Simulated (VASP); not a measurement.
**Os (an interface model): single point with PBE**

The system is Os (an interface model).

```xyz
4
Lattice="2.7517 0.0000 0.0000 -1.3759 2.3831 0.0000 0.0000 0.0000 8.7088" Properties=species:S:1:pos:R:3 pbc="T T T"
Os    0.0000    0.0000    0.0000
Os    0.0000    1.5887    2.1772
Os    1.3759    0.7944    4.3544
Os    0.0000    1.5887    6.5316
```

The cell was built by a generator and needn't be a form met in nature.

```json
{"Program": "VASP 6.6.1", "Task": "single point", "Functional": "PBE", "Potentials or basis": "VASP PAW PBE potentials, release 64 (Os)", "Cutoff": "520 eV", "k mesh": "21 × 21 × 9", "Occupations": "methfessel-paxton, width 0.1 eV", "Spin": "no spin polarisation", "Dipole correction": "no", "Further INCAR settings": "ALGO = Fast; EDIFF = 1e-07; NBANDS = 24"}
```

The pressure is 1.4 GPa. The band gap on the k mesh is none (metal or under the smearing width).

Stress tensor (GPa, compression positive):
```
-1.73  0.00  0.00
 0.00 -1.73  0.00
 0.00  0.00  7.78
```

Levels at points of the mesh, in eV from the Fermi level:
| k point | band 12 | band 13 | band 14 | band 15 | band 16 | band 17 | band 18 | band 19 | band 20 | band 21 |
| --- | --- | --- | --- | --- | --- | --- | --- | --- | --- | --- |
| (0.00, 0.00, 0.00) | -2.53 | -2.53 | -2.40 | -2.40 | -0.88 | -0.88 | -0.04 | -0.04 | 0.04 | 0.93 |

Run time: 2.9 min on 1 thread of Intel(R) Xeon(R) 6975P-C (Granite Rapids) (shared host), peak memory 0.35 GiB.

Spin-orbit coupling is left out, which matters for the levels of Os.
